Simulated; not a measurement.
# A series in volume scale on MnSi

All results are calculated. Periodic Kohn-Sham DFT of a crystal at fixed atoms, scaled to volume_scale times the given cell; pressure positive in compression, energy less spherical unpolarised free atoms, largest_vzz the field gradient of largest size among the nuclei.

The cell before it is scaled or strained (space group Fm-3m, No. 225):
```
CELL_PARAMETERS angstrom
0.00000 2.42250 2.42250
2.42250 0.00000 2.42250
2.42250 2.42250 0.00000
ATOMIC_POSITIONS crystal
Mn 0.00000 0.00000 0.00000
Si 0.50000 0.50000 0.50000
```

Settings of every row: method frozen-core PAW; functional PBE; relativity scalar; k mesh 15x15x15; filling fermi-dirac; smearing width 0.05 eV; wave cutoff 420 eV; paw set soft_2.

Atom:
```csv
element,start moment (bohr magneton)
Mn,4
Si,0
```

Limits: the cell comes from a prototype or a list of computed structures and needn't be the stable phase; with one magnetic atom in the cell only parallel moments are possible.

```csv
row,volume scale,V (Å³/atom),pressure (GPa),cell moment (bohr magneton)
1,0.96,13.648,4.594,2.355
2,0.98,13.932,2.15,2.413
3,1,14.216,0.026,2.474
4,1.02,14.501,?,?
5,1.04,14.785,-3.122,2.629
```

Question: what pressure should row 4 give?

Worked fit of pressure. Take u = (V_r/V)^(2/3) − 1 with V_r = 14.074 Å³ an atom, which is twice the finite (Eulerian) strain; such expansions in the strain, on which the Birch-Murnaghan equation of state is built, carry the rest volume and the bulk modulus. The shown rows have u = 0.0207, 0.00678, -0.00667, -0.03232. Least squares give pressure = 1.0404 + 155.177 × u + 813.86 × u² GPa; a straight line predicts inner rows, each left out in turn, worse (root mean square 0.36 against 0.041 GPa). The rows lie off it by -0.007, 0.020, -0.016, 0.003 (root mean square 0.013 GPa). The pressure vanishes at u = -0.0070, or V = 14.22 Å³ an atom, and there the bulk modulus at fixed shape and fractions is B = −V dP/dV = (2/3)(1 + u) dP/du = 95.2 GPa. The withheld row has u = -0.01973, so the fit gives 1.0404 + 155.177 × (-0.01973) + 813.86 × (-0.01973)² = -1.704 GPa.

The calculation gave -1.695 GPa. The fit lies 0.009 GPa (0.12 % of the column's range) below it; its largest miss of a shown row is 0.020 GPa.

The other values of row 4: cell moment 2.549 bohr magneton.

Timing: 5 timed runs behind this (inputs of 2 atoms) took 11 to 26 s of wall time each (median 11 s), on one thread (processor not recorded). The program was a development build.
